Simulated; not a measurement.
The elements of this relaxed trial crystal are hidden behind letters.

```
lattice vectors (Å)
   3.5677    2.0598    3.4450
  -3.5677    2.0598    3.4450
   0.0000   -4.1197    3.4450
fractional positions
X 0.5000 0.5000 0.5000
Z 0.5000 0.0000 0.5000
Z 0.5000 0.5000 0.0000
Z 0.0000 0.5000 0.5000
Z 0.1780 0.1780 0.1780
Z 0.8220 0.8220 0.8220
```

These are results of DFT PBE, scalar-relativistic, plane waves, PAW, not measurements. Plane waves to 420 eV, a 6×6×6 mesh through Γ for the 6-atom cell and 0.10 eV Gaussian smearing; no spin polarisation.

* Space group: R-3m (No. 166)
* Conventional cell: a = 7.135 Å, c = 10.335 Å
* Volume per atom: 25.32 Å³
* Density: 5.11 g/cm³
* Energy over the elements: +0.12 eV/atom
* Gap on the 6×6×6 mesh of the 6-atom cell: 0 eV (a metal)

Energies are uncorrected and count from the elements' standard states at the same level.

Q: X is a p-block element of period 4 and Z is a p-block element of period 4. Which elements are they?

A: X = Ge, Z = Se, so the formula is GeSe5. Density times volume gives a mean mass of 5.11 × 25.32/1.6605 = 77.9 u per atom, and this set has 77.9 u. Among the elements that the hints allow, noble gases aside, only these give it. Around Ge lie 6 Se at 2.69 Å and 2 Se at 3.33 Å; Se on a site of symmetry 2/m has 2 Se at 2.61 Å and 2 Ge at 2.69 Å; Se on a site of symmetry 3m has 3 Se at 2.61 Å.

A structure relaxed within its symmetry needn't be a true minimum. Another cell of the same search, in P2, lies 154 meV/atom lower, so this cell isn't the stable form at this level.

Time and hardware: 3 of the runs behind this (PBE cell relaxation; inputs of 6 atoms) took 75 s to 2.3 min of wall time each, on 1 to 4 threads of Intel Xeon Platinum 8259CL (Skylake/Cascade Lake). Launch command of the longest: `dft run input.yaml --threads 1 --pin off --max-ram 2560MiB --backend cpu --events-out ev --progress --plain --runs-dir out`. The hosts were shared, so the times are rough. The program was a development build.
